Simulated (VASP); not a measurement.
# Ti2C (P-3m1) in VASP: relaxation of cell and atoms with PBE

Aim: the relaxation of cell and atoms of Ti2C with PBE.

Program: VASP 6.6.1. These are calculated values, not measurements. Logs are shortened: lines on timing, memory, paths and dates and some standing lists are left out, and cuts for length are marked.

## Step 1: The structure

It takes space group P-3m1 (No. 164, trigonal). The conventional cell has a = 3.060 Å, b = 3.060 Å, c = 4.850 Å, α = 90.00°, β = 90.00°, γ = 120.00°. Ti (site symmetry 3m) is surrounded by 3 C at 2.14 Å. Around C (site symmetry -3m) lie 6 Ti at 2.14 Å.

The cell was built by a generator and needn't be a form met in nature.

## Step 2: Relaxation of cell and atoms, PBE

Contents of INCAR:

```
SYSTEM = Ti2C
PREC = Normal
ENCUT = 520
EDIFF = 1E-4
ISMEAR = 0
SIGMA = 0.15
LREAL = .FALSE.
LASPH = .TRUE.
NELM = 60
ALGO = Fast
ISIF = 3
LWAVE = .FALSE.
LCHARG = .FALSE.
GGA = PE
IBRION = 2
NSW = 24
EDIFFG = -0.08
```

Contents of KPOINTS:

```
regular mesh
0
G
  8 8 4
  0 0 0
```

Contents of POSCAR:

```
Ti2C
1.0
    3.0600000000      0.0000000000      0.0000000000
   -1.5300000000      2.6500377400      0.0000000000
    0.0000000000      0.0000000000      4.8500000000
Ti C
2 1
Direct
    0.6666666700      0.3333333300      0.7500000000
    0.3333333300      0.6666666700      0.2500000000
    0.0000000000      0.0000000000      0.0000000000
```

Potentials or basis: VASP PAW PBE potentials, release 64 (Ti_sv, C).

Launch:

```bash
$ cat potpaw_PBE.64/Ti_sv/POTCAR potpaw_PBE.64/C/POTCAR > POTCAR
$ mpirun -np 1 vasp_std > vasp.out
```

OUTCAR:

```text
SYSTEM = Ti2C
   PREC = Normal
   ENCUT = 520
   EDIFF = 1E-4
   ISMEAR = 0
   LREAL = .FALSE.
   LASPH = .TRUE.
   NELM = 60
   ISIF = 3
   GGA = PE
   IBRION = 2
   NSW = 24
   EDIFFG = -0.08

 ion  position               nearest neighbor table
   1  0.667  0.333  0.750-   3 2.14   3 2.14   3 2.14
   2  0.333  0.667  0.250-   3 2.14   3 2.14   3 2.14
   3  0.000  0.000  0.000-   1 2.14   2 2.14   1 2.14   2 2.14   1 2.14   2 2.14

  LATTYP: Found a hexagonal cell.
 ALAT       =     3.0600000000
 C/A-ratio  =     1.5849673203

  Lattice vectors:

 A1 = (   3.0600000000,   0.0000000000,   0.0000000000)
 A2 = (  -1.5300000000,   2.6500377400,   0.0000000000)
 A3 = (   0.0000000000,   0.0000000000,   4.8500000000)

Analysis of symmetry for initial positions (statically):
=====================================================================
 Subroutine PRICEL returns:
 Original cell was already a primitive cell.

 Routine SETGRP: Setting up the symmetry group for a
 hexagonal supercell.

 Subroutine GETGRP returns: Found 12 space group operations
 (whereof 12 operations were pure point group operations)
 out of a pool of 24 trial point group operations.

The static configuration has the point symmetry D_3d.

Analysis of symmetry for dynamics (positions and initial velocities):
=====================================================================
 Subroutine PRICEL returns:
 Original cell was already a primitive cell.

 Routine SETGRP: Setting up the symmetry group for a
 hexagonal supercell.

 Subroutine GETGRP returns: Found 12 space group operations
 (whereof 12 operations were pure point group operations)
 out of a pool of 24 trial point group operations.

The dynamic configuration has the point symmetry D_3d.

 Subroutine INISYM returns: Found 12 space group operations
 (whereof 12 operations are pure point group operations),
 and found     1 'primitive' translations

----------------------------------------------------------------------------------------

                                     Primitive cell

  volume of cell :      39.3292

  direct lattice vectors                    reciprocal lattice vectors
     3.060000000  0.000000000  0.000000000     0.326797386  0.188676558  0.000000000
    -1.530000000  2.650037740  0.000000000     0.000000000  0.377353116  0.000000000
     0.000000000  0.000000000  4.850000000     0.000000000  0.000000000  0.206185567

  length of vectors
     3.060000000  3.060000004  4.850000000     0.377353117  0.377353116  0.206185567

  position of ions in fractional coordinates (direct lattice)
     0.666666670  0.333333330  0.750000000
     0.333333330  0.666666670  0.250000000
     0.000000000  0.000000000  0.000000000

  ion indices of the primitive-cell ions
   primitive index   ion index
                 1           1
                 2           2
                 3           3

----------------------------------------------------------------------------------------

 KPOINTS: regular mesh

Automatic generation of k-mesh.
 Grid dimensions read from file:
 generate k-points for:    8    8    4

 Generating k-lattice:

  Cartesian coordinates                     Fractional coordinates (reciprocal lattice)
     0.040849673  0.023584570  0.000000000     0.125000000  0.000000000  0.000000000
     0.000000000  0.047169140  0.000000000     0.000000000  0.125000000  0.000000000
     0.000000000  0.000000000  0.051546392     0.000000000  0.000000000  0.250000000

  Length of vectors
     0.047169140  0.047169140  0.051546392

  Shift w.r.t. Gamma in fractional coordinates (k-lattice)
     0.000000000  0.000000000  0.000000000

 Subroutine IBZKPT returns following result:
 ===========================================

 Found     35 irreducible k-points:

 Following reciprocal coordinates:
            Coordinates               Weight
  0.000000  0.000000  0.000000      1.000000
  0.125000  0.000000  0.000000      6.000000
  0.250000  0.000000  0.000000      6.000000
  0.375000 -0.000000  0.000000      6.000000
  0.500000  0.000000  0.000000      3.000000
  0.125000  0.125000  0.000000      6.000000
[... 16 lines left out ...]
 -0.125000  0.500000  0.250000     12.000000
  0.250000  0.250000  0.250000     12.000000
 [... further k-points ...]
   k-points           NKPTS =     35   k-points in BZ     NKDIM =     35   number of bands    NBANDS=     18
   number of dos      NEDOS =    301   number of ions     NIONS =      3
   total plane-waves  NPLWV =   9072
   dimension x,y,z NGX =    18 NGY =   18 NGZ =   28
   dimension x,y,z NGXF=    36 NGYF=   36 NGZF=   56
   ions per type =               2   1
   NGX,Y,Z   is equivalent  to a cutoff of   9.78,  9.78,  9.60 a.u.
   NGXF,Y,Z  is equivalent  to a cutoff of  19.56, 19.56, 19.20 a.u.
 SYSTEM =  Ti2C
   PREC   = normal    normal or accurate (medium, high low for compatibility)
   ISTART =      0    job   : 0-new  1-cont  2-samecut
   ICHARG =      2    charge: 1-file 2-atom 10-const
   ISPIN  =      1    spin polarized calculation?
   LNONCOLLINEAR =      F non collinear calculations
   LSORBIT =      F    spin-orbit coupling
   LASPH  =      T    aspherical Exc in radial PAW
   ENCUT  =  520.0 eV  38.22 Ry    6.18 a.u.   5.69  5.69  9.02*2*pi/ulx,y,z
   NELM   =     60;   NELMIN=  2; NELMDL= -5     # of ELM steps
   EDIFF  = 0.1E-03   stopping-criterion for ELM
   LREAL  =      F    real-space projection
   EDIFFG = -.8E-01   stopping-criterion for IOM
   NSW    =     24    number of steps for IOM
   IBRION =      2    ionic relax: 0-MD 1-quasi-New 2-CG
   NFREE  =      1    steps in history (QN), initial steepest desc. (CG)
   ISIF   =      3    stress and relaxation
   ISYM   =      2    0-nonsym 1-usesym 2-fastsym
   POTIM  = 0.5000    time-step for ionic-motion
   TEBEG  =    0.0;   TEEND  =   0.0 temperature during run
   PSTRESS=    0.0 pullay stress
   NELECT =      28.0000    total number of electrons
   NUPDOWN=      -1.0000    fix difference up-down
   EMIN   =  10.00;   EMAX   =-10.00  energy-range for DOS
   EFERMI =   0.00;   METHOD = LEGACY
   ISMEAR =     0;   SIGMA  =   0.15  broadening in eV -4-tet -1-fermi 0-gaus
   EFERMI_NEDOS =   21; number of points for ismear=-14 and -15
   IALGO  =     68    algorithm
   IMIX   =      4    mixing-type and parameters
     AMIX     =   0.40;   BMIX     =  1.00
     AMIX_MAG =   1.60;   BMIX_MAG =  1.00
  volume/ion in A,a.u.               =      13.11        88.47
  Fermi-wavevector in a.u.,A,eV,Ry     =   1.461804  2.762409 29.073888  2.136870
  Thomas-Fermi vector in A             =   2.578092
   LORBIT       =      0    0 simple, 1 ext, 2 COOP (PROOUT), +10 PAW based schemes
   GGA     = PE    functional components
   LHFCALC =     F    Hartree Fock is set to
   AEXX    =    0.0000 exact exchange contribution
   IVDW    =     0    specifies the selected vdW correction
   LEPSILON=     F    determine dielectric tensor
   LRPA    =     F    only Hartree local field effects (RPA)
 conjugate gradient relaxation of ions
 non-spin polarized calculation
 RMM-DIIS sequential band-by-band and
 Gauss-broadening in eV      SIGMA  =   0.15
  energy-cutoff  :      520.00
  volume of cell :       39.33
 maximum number of plane-waves:      1087
   NGX = 11   NGY = 11   NGZ = 19

--------------------------------------- Ionic step        1  -------------------------------------------

 number of electron      28.0000023 magnetization

 Free energy of the ion-electron system (eV)
  ---------------------------------------------------
  ext. energy  EPLUGINS =         0.00000000
  ---------------------------------------------------
  free energy    TOTEN  =       -26.65019412 eV

  energy without entropy =      -26.62417536  energy(sigma->0) =      -26.63718474

------------------------ aborting loop because EDIFF is reached ----------------------------------------

  FORCE on cell =-STRESS in cart. coord.  units (eV):
  Direction    XX          YY          ZZ          XY          YZ          ZX
  --------------------------------------------------------------------------------------
  -------------------------------------------------------------------------------------
  Total       -0.5667767     -0.5667767     -0.3982298     -0.0000000     -0.0000000      0.0000000
  in kB      -23.0891196    -23.0891197    -16.2229226     -0.0000000     -0.0000000      0.0000000
  external PRESSURE =     -20.8003873 kB  Pullay stress =       0.0000000 kB

 VOLUME and BASIS-vectors are now :
 -----------------------------------------------------------------------------
  energy-cutoff  :      520.00
  volume of cell :       39.33
      direct lattice vectors                 reciprocal lattice vectors
     3.060000000  0.000000000  0.000000000     0.326797386  0.188676558  0.000000000
    -1.530000000  2.650037740  0.000000000     0.000000000  0.377353116  0.000000000
     0.000000000  0.000000000  4.850000000     0.000000000  0.000000000  0.206185567
[... 186 lines left out ...]
 POSITION                                       TOTAL-FORCE (eV/Angst)
 -----------------------------------------------------------------------------------
      1.53491      0.88618      3.76294        -0.000000     -0.000000      0.177803
     -0.00000      1.77236      1.16798         0.000000      0.000000     -0.177803
     -1.53491      2.65853     -0.00000        -0.000000      0.000000      0.000000
 -----------------------------------------------------------------------------------
    total drift:                                0.000000      0.000000      0.000000

  FREE ENERGIE OF THE ION-ELECTRON SYSTEM (eV)
  ---------------------------------------------------
  free  energy   TOTEN  =       -26.7172325061 eV

  energy  without entropy=      -26.6924822947  energy(sigma->0) =      -26.70485740

--------------------------------------- Ionic step        7  -------------------------------------------

 number of electron      28.0000019 magnetization

 Free energy of the ion-electron system (eV)
  ---------------------------------------------------
  ext. energy  EPLUGINS =         0.00000000
  ---------------------------------------------------
  free energy    TOTEN  =       -26.71885222 eV

  energy without entropy =      -26.69491385  energy(sigma->0) =      -26.70688303

 E-fermi :   8.1283     XC(G=0): -11.7711

 val. band max:        8.1086606848   @ k =   0.1250   0.1250   0.5000
 cond. band min:       8.1768054297   @ k =   0.3750   0.1250   0.0000
 fundamental gap:      0.0681447449
 Fermi energy:         8.1282591123

 k-point     1 :       0.0000    0.0000    0.0000
  band No.  band energies     occupation
      1     -48.5448      2.00000
      2     -48.4565      2.00000
      3     -25.1206      2.00000
      4     -24.6042      2.00000
      5     -24.5796      2.00000
      6     -24.5796      2.00000
[... 10 lines left out ...]
     17       9.6207      0.00000
     18       9.6207      0.00000
[... 463 lines left out ...]
 k-point    24 :       0.2500    0.2500    0.2500
  band No.  band energies     occupation
      1     -48.4668      2.00000
      2     -48.4437      2.00000
      3     -24.9638      2.00000
      4     -24.8947      2.00000
      5     -24.8006      2.00000
      6     -24.7136      2.00000
[... 10 lines left out ...]
     17      10.4506      0.00000
     18      11.0720      0.00000

 [... further k-points ...]
[... 5 lines left out ...]
  --------------------------------------------------------------------------------------
  -------------------------------------------------------------------------------------
  Total       -0.2119272     -0.2119272     -0.0643289     -0.0000000      0.0000000      0.0000000
  in kB       -8.4837783     -8.4837784     -2.5751847     -0.0000000      0.0000000      0.0000000
  external PRESSURE =      -6.5142471 kB  Pullay stress =       0.0000000 kB

 VOLUME and BASIS-vectors are now :
 -----------------------------------------------------------------------------
  energy-cutoff  :      520.00
  volume of cell :       40.02
      direct lattice vectors                 reciprocal lattice vectors
     3.066803516  0.000000000 -0.000000000     0.326072406  0.188257991  0.000000000
    -1.533401758  2.655929758 -0.000000000    -0.000000000  0.376515982  0.000000000
    -0.000000000 -0.000000000  4.913663874     0.000000000  0.000000000  0.203514124

 POSITION                                       TOTAL-FORCE (eV/Angst)
 -----------------------------------------------------------------------------------
      1.53340      0.88531      3.75456        -0.000000     -0.000000      0.021763
     -0.00000      1.77062      1.15910         0.000000      0.000000     -0.021763
      0.00000     -0.00000      0.00000        -0.000000      0.000000     -0.000000
 -----------------------------------------------------------------------------------
    total drift:                                0.000000     -0.000000      0.000000

  FREE ENERGIE OF THE ION-ELECTRON SYSTEM (eV)
  ---------------------------------------------------
  free  energy   TOTEN  =       -26.7188522165 eV

  energy  without entropy=      -26.6949138468  energy(sigma->0) =      -26.70688303

 reached required accuracy - stopping structural energy minimisation
```

It took 52 s on 1 thread of Intel Xeon Platinum 8488C (Sapphire Rapids), shared host; peak memory 0.14 GiB.

Results:

* Free energy: -26.7189 eV
* Relaxed volume: 13.34 Å³/atom
* Relaxed cell: a = 3.067 Å, b = 3.067 Å, c = 4.914 Å, α = 90.00°, β = 90.00°, γ = 120.00°
* Space group after relaxing (to 0.05 Å): P-3m1 (No. 164)
* Energy gained by relaxing: 22.9 meV/atom
* Ionic steps: 7
* Pressure after relaxing: -0.7 GPa
* Largest force after relaxing: 0.022 eV/Å
* Band gap on the k mesh: none (metal or under the smearing width)

Forces in eV/Å, atoms in the order of the input:
```
Ti   0.000  0.000  0.022
Ti   0.000  0.000 -0.022
C    0.000  0.000  0.000
```

Step by step:
```
step  energy change (eV)  largest force (eV/Å)  pressure (GPa)  volume (Å³)
   1              0.0000                0.9527           -2.08        39.33
   2             -0.0347                0.0208            6.19        38.37
   3             -0.0393                0.2672            4.60        38.60
   4             -0.0667                0.1270            1.06        39.80
   5             -0.0668                0.1298            1.41        39.81
   6             -0.0670                0.1778           -1.01        40.24
   7             -0.0687                0.0218           -0.65        40.02
```

Final structure:
```
CELL_PARAMETERS angstrom
3.06680 0.00000 0.00000
-1.53340 2.65593 0.00000
0.00000 0.00000 4.91366
ATOMIC_POSITIONS crystal
Ti 0.66667 0.33333 0.76411
Ti 0.33333 0.66667 0.23589
C 0.00000 0.00000 0.00000
```

Caveat: the relaxation stopped at a loose force limit of 0.08 eV/Å, so its end isn't a converged minimum.
